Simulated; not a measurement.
**Band structure of CuCl2**

```
Cu Cl
1.0
     0.00000    3.09134    3.09134
     3.09134    0.00000    3.09134
     3.09134    3.09134    0.00000
Cu Cl
1 2
Direct
  0.00000 0.00000 0.00000
  0.25000 0.25000 0.25000
  0.75000 0.75000 0.75000
```

Atoms are numbered in the order listed.

The structure comes from a relaxation in the same program, started in the fluorite type, and has space group Fm-3m. Whether it is a known phase or the ground state wasn't checked.

Level of theory: DFT, PBE, all-electron LAPW, scalar-relativistic.

Settings: a Γ-centred 11×11×11 k mesh, Fermi–Dirac smearing of 0.03 eV, basis error target 0.5 meV/atom, no spin polarisation.

Points in fractions of the reciprocal vectors of this cell: Γ (0, 0, 0), X (0.5, 0, 0.5), U (0.625, 0.25, 0.625), K (0.375, 0.375, 0.75), L (0.5, 0.5, 0.5), W (0.5, 0.25, 0.75). The path joins them by straight lines in the order Γ–X–U–K–Γ–L–W–X; legs that retrace an earlier one aren't tabulated. Energies are in eV from the Fermi level.

Question: Is there a gap?

Answer: none: with an odd electron count and no spin polarisation the bands can't all be full, a metal in this set-up (spin order or a larger cell could open a gap).

Question: List the levels between -14 and 5.5 eV at the symmetry points.

Answer: 
Γ: -13.24, -3.85 (×3), -1.30 (×2), -1.12 (×3), -0.28 (×3), 2.79
X: -13.90, -5.47, -4.10 (×2), -1.93 (×2), -1.23, -1.21, -1.11, -0.14, 0.24 (×2), 3.56
U: -5.20, -4.07, -3.81, -2.21, -1.94, -1.21, -1.18, -0.99, -0.77, 0.03, 0.04, 4.22
K: -5.20, -4.07, -3.81, -2.21, -1.94, -1.21, -1.18, -0.99, -0.77, 0.03, 0.04, 4.22
L: -3.57, -3.18 (×2), -2.76, -2.62 (×2), -1.26 (×2), -1.10, -0.21 (×2), 4.98
W: -5.14, -4.61, -2.85 (×2), -1.90, -1.21, -1.11, -0.86 (×2), -0.32, 0.39, 4.42

Timing: the run behind this (3 atoms in its input) took 34 s of wall time on one thread of Intel Xeon Platinum 8488C (Sapphire Rapids). The command was `dft run input.yaml --threads 1 --pin off --max-ram 3072MiB --backend cpu --events-out ev --progress --plain --runs-dir out`. The host was shared, so the time is rough. The program was a development build.
